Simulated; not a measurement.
Two free-standing sheets computed with an electronic-structure code: MgS (honeycomb monolayer, relaxed with r2SCAN, a = 4.077 Å); PbCl2 (2H monolayer, relaxed with r2SCAN, a = 4.130 Å). Levels count from the vacuum; they are Kohn-Sham or hybrid levels of free sheets, without interface dipoles, strain from stacking or quasiparticle shifts. All cells are spin-unpolarised, without nuclear motion, and some may be hypothetical.

```tsv
level	MgS valence top (eV)	MgS conduction bottom (eV)	PbCl2 valence top (eV)	PbCl2 conduction bottom (eV)
PBE	-5.82	-2.39	-7.71	-4.23
r2SCAN	-6.09	-1.98	-8.03	-4.25
HSE06	-6.53	-2.05	-8.45	-4.10
PBE0	-6.92	-1.72	-8.83	-3.76
```

**Work out the band offsets of the pair with HSE06.** Valence offset: -6.53 − (-8.45) = 1.92 eV, with MgS on top. Conduction offset: |-2.05 − (-4.10)| = 2.05 eV, with PbCl2 lower.

**Which type of alignment is that, and where do carriers collect?** Type II: holes collect in MgS and electrons in PbCl2, across an interlayer gap of -4.10 − (-6.53) = 2.43 eV. All levels in the table give this type.

**What is the lattice mismatch?** (4.130 − 4.077)/4.077 = +1.3 %, small enough for a commensurate stack with little strain.

**Do the edges of PbCl2 straddle the water redox levels at pH 0, −4.44 and −5.67 eV?** The conduction bottom, -4.10 eV, lies 0.34 eV above H⁺/H₂, and the valence top, -8.45 eV, 2.78 eV below O₂/H₂O: yes, before overpotentials and solvation.

Spin-orbit coupling is left out; in compounds of Pb, Bi, Tl or Hg it can lower a gap by up to about 1 eV, split its edges or invert the bands.

The meshes of the hybrids are coarse, so their gaps aren't converged to the digits shown.

Cost: 12 timed runs behind this (inputs of 2 to 3 atoms) needed 5 to 33 s of wall time each (median 21 s), on 2 threads of AMD EPYC 7R13 (Zen 3), plus one NVIDIA H100 GPU for 8 of the runs. Of these: PBE band structure (2 runs), 5 to 11 s each on 2 threads; HSE06 single point (2 runs), 33 s each on one NVIDIA H100 GPU, with 2 threads. This isn't a like-for-like benchmark. The hosts were shared, and the program was a development build.
